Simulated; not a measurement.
## Ga started on a B site in zincblende BAs, 64 atoms, charge −1

Computed with DFT, PBEsol, PAW, plane waves.

Command:

```sh
dft run in.yaml --threads 8 --pin off --max-ram 118750MiB --runs-dir r --events-out ev --progress --plain --backend cuda --devices 0,
```

The input less its lattice and atoms (starting moments on atoms near the defect: 1 μB in all):

```yaml
crystal:
  symmetry: { detect: false }
kpoints:
  mp_grid: { grid: [1, 1, 1], shift: [0.25, 0.25, 0.25] }
hamiltonian:
  xc: pbesol
total_charge: -1
magnetization:
  spin_polarized: true
scf:
  occupations: { method: fermi_dirac, width: 0.01 }
relax:
  f_tol: 0.03
  max_steps: 80
  escape_saddle: false
  adjacent_minimum: "off"
output:
  forces: true
  eigenvalues: true
  populations: true
  charged_corrections: { epsilon: 9.8 }
```

Start:

```xyz
64
Lattice="9.5358 0.0000 0.0000 0.0000 9.5358 0.0000 0.0000 0.0000 9.5358" Properties=species:S:1:pos:R:3 pbc="T T T"
B     0.0218    9.5015    0.0165
B     0.0113    0.0075    4.7821
B     0.0281    4.7597    0.0087
B     9.5041    4.7904    4.7502
B     4.7621    0.0223    9.5165
B     4.7491    9.5158    4.7622
B     4.7578    4.7383    0.0181
B     2.3881    2.3882    9.5112
B     2.3752    2.3587    4.7786
B     2.3667    7.1574    9.5327
B     2.3752    7.1641    4.7575
B     7.1301    2.3698    9.5353
B     7.1637    2.4110    4.7364
B     7.1534    7.1706    0.0327
B     7.1461    7.1682    4.7523
B     2.3710    0.0024    2.4030
B     2.3889    9.5286    7.1346
B     2.3779    4.7426    2.3395
B     2.3672    4.7646    7.1806
B     7.1459    9.5309    2.3634
B     7.1595    9.5311    7.0942
B     7.1445    4.7551    2.3259
B     7.1644    4.7621    7.1536
B     0.0117    2.3562    2.4092
B     0.0147    2.3826    7.1808
B     9.5174    7.1597    2.3489
B     9.4985    7.1619    7.1534
B     4.7459    2.4034    2.3756
B     4.7588    2.3659    7.1191
B     4.7770    7.1306    2.4079
B     4.7553    7.1516    7.1127
Ga    4.7841    4.7730    4.7847
As    1.1692    1.1825    1.2129
As    1.1956    1.1894    5.9452
As    1.1900    5.9996    1.1723
As    1.2122    5.9783    6.0225
As    5.9553    1.1986    1.1753
As    5.9546    1.2019    5.9822
As    5.9642    5.9728    1.1824
As    5.9491    5.9687    5.9502
As    3.6122    3.5691    1.2074
As    3.6021    3.5528    5.9664
As    3.5910    8.3276    1.1622
As    3.5939    8.3439    5.9429
As    8.3234    3.6015    1.1685
As    8.3660    3.5723    5.9788
As    8.3233    8.3253    1.1879
As    8.3854    8.3131    5.9841
As    3.5993    1.1857    3.5987
As    3.5780    1.1674    8.3556
As    3.5438    5.9700    3.5942
As    3.5646    5.9826    8.3205
As    8.3220    1.2477    3.5785
As    8.3596    1.1799    8.3513
As    8.3350    5.9809    3.5480
As    8.3432    5.9918    8.3475
As    1.1658    3.5519    3.5950
As    1.1919    3.5482    8.3722
As    1.1855    8.3624    3.5801
As    1.1873    8.3450    8.3155
As    5.9869    3.5917    3.6005
As    5.9452    3.5583    8.3381
As    5.9338    8.3646    3.5639
As    5.9223    8.3362    8.3550
```

Steps:

| step | energy less the first (eV) | largest force component (eV/Å) |
| --- | --- | --- |
| start | 0.000 | 4.273 |
| 1 | -2.870 | 0.833 |
| 2 | -3.144 | 0.135 |
| 3 | -3.155 | 0.036 |
| 4 | -3.156 | 0.009 |

A structure on the way, about -2.87 eV from the start:

```
B Ga As
1.0
     9.53576    0.00000    0.00000
     0.00000    9.53576    0.00000
     0.00000    0.00000    9.53576
B Ga As
31 1 32
Direct
  0.00114 0.99811 0.00102
  0.00080 0.00031 0.50128
  0.00157 0.49944 0.00026
  0.99842 0.50085 0.49898
  0.49928 0.00077 0.99871
  0.49893 0.99893 0.49925
  0.49963 0.49790 0.00086
  0.24966 0.24957 0.99915
  0.24648 0.24636 0.50001
  0.24857 0.75053 0.99931
  0.24625 0.75316 0.50024
  0.74863 0.24906 0.99954
  0.75308 0.24926 0.49867
  0.74931 0.75143 0.00209
  0.75212 0.75370 0.49783
  0.24899 0.99987 0.25091
  0.24993 0.99891 0.74881
  0.24693 0.49784 0.24499
  0.24629 0.50023 0.75373
  0.74895 0.99984 0.24818
  0.75051 0.99946 0.74675
  0.75223 0.49988 0.24342
  0.75266 0.49910 0.75269
  0.00005 0.24827 0.25115
  0.00116 0.24991 0.75182
  0.99892 0.75049 0.24739
  0.99767 0.75107 0.74990
  0.49816 0.24877 0.24700
  0.50042 0.24574 0.75013
  0.50077 0.75110 0.24879
  0.49831 0.75252 0.75024
  0.49915 0.49995 0.49997
  0.12376 0.12439 0.12658
  0.12467 0.12430 0.62508
  0.12435 0.62735 0.12291
  0.12488 0.62591 0.62795
  0.62473 0.12512 0.12296
  0.62556 0.12499 0.62524
  0.62499 0.62555 0.12424
  0.63618 0.63772 0.63579
  0.37679 0.37475 0.12544
  0.36550 0.36287 0.63596
  0.37501 0.87497 0.12298
  0.37615 0.87553 0.62358
  0.87524 0.37570 0.12279
  0.87681 0.37533 0.62646
  0.87396 0.87442 0.12463
  0.87781 0.87441 0.62594
  0.37577 0.12487 0.37623
  0.37453 0.12309 0.87631
  0.36265 0.63543 0.36595
  0.37423 0.62563 0.87483
  0.87484 0.12646 0.37528
  0.87604 0.12438 0.87568
  0.87540 0.62624 0.37336
  0.87580 0.62727 0.87635
  0.12318 0.37382 0.37547
  0.12472 0.37335 0.87780
  0.12345 0.87704 0.37493
  0.12450 0.87543 0.87414
  0.63703 0.36574 0.36492
  0.62422 0.37379 0.87517
  0.62379 0.87668 0.37445
  0.62360 0.87584 0.87589
```

End:

```xyz
64
Lattice="9.5358 0.0000 0.0000 0.0000 9.5358 0.0000 0.0000 0.0000 9.5358" Properties=species:S:1:pos:R:3 pbc="T T T"
B     9.5303    9.5322    9.5309
B     9.5309    9.5330    4.7646
B     9.5307    4.7661    9.5312
B     9.5299    4.7644    4.7624
B     4.7645    9.5331    9.5312
B     4.7620    9.5324    4.7626
B     4.7621    4.7644    9.5307
B     2.3821    2.3848    9.5300
B     2.3469    2.3497    4.7608
B     2.3818    7.1526    9.5244
B     2.3412    7.1907    4.7548
B     7.1498    2.3843    9.5246
B     7.1879    2.3436    4.7552
B     7.1504    7.1529    9.5282
B     7.1879    7.1906    4.7635
B     2.3824    9.5326    2.3828
B     2.3820    9.5266    7.1504
B     2.3472    4.7628    2.3475
B     2.3414    4.7571    7.1887
B     7.1498    9.5266    2.3825
B     7.1507    9.5302    7.1509
B     7.1884    4.7568    2.3418
B     7.1883    4.7655    7.1887
B     9.5295    2.3845    2.3828
B     9.5240    2.3844    7.1503
B     9.5238    7.1525    2.3823
B     9.5274    7.1528    7.1511
B     4.7602    2.3498    2.3475
B     4.7548    2.3436    7.1884
B     4.7545    7.1904    2.3419
B     4.7631    7.1906    7.1882
Ga    4.7732    4.7752    4.7735
As    1.1963    1.1988    1.1971
As    1.1744    1.1766    5.9607
As    1.1742    5.9628    1.1746
As    1.1918    5.9635    5.9620
As    5.9605    1.1768    1.1749
As    5.9612    1.1938    5.9620
As    5.9615    5.9634    1.1925
As    6.1011    6.1033    6.1014
As    3.5748    3.5770    1.1930
As    3.4456    3.4476    6.0866
As    3.5744    8.3662    1.1719
As    3.5734    8.3441    5.9598
As    8.3638    3.5767    1.1720
As    8.3417    3.5756    5.9600
As    8.3399    8.3425    1.1939
As    8.3618    8.3637    5.9607
As    3.5751    1.1949    3.5756
As    3.5745    1.1737    8.3646
As    3.4456    6.0881    3.4462
As    3.5736    5.9619    8.3423
As    8.3637    1.1737    3.5751
As    8.3404    1.1955    8.3408
As    8.3418    5.9618    3.5739
As    8.3617    5.9624    8.3623
As    1.1925    3.5769    3.5751
As    1.1716    3.5767    8.3644
As    1.1715    8.3664    3.5746
As    1.1932    8.3424    8.3404
As    6.0863    3.4477    3.4459
As    5.9596    3.5757    8.3423
As    5.9595    8.3440    3.5740
As    5.9603    8.3636    8.3622
```

The run converged.

Time: 7.5 s of wall time on one NVIDIA GB300 with 8 processor threads, on a host shared with other runs; peak host memory 1.9 GiB.

How much energy did the relaxation gain, and which atom moved most?

3.16 eV in 4 steps, from a start with small random displacements; atom 40 (As) moved 0.25 Å, the median atom 0.04 Å (drift of the whole cell removed).

The moment started at 1 μB and ended at 1.0 μB; no other spin state is shown. The one k point has no symmetry partners, which can distort the end along one axis.
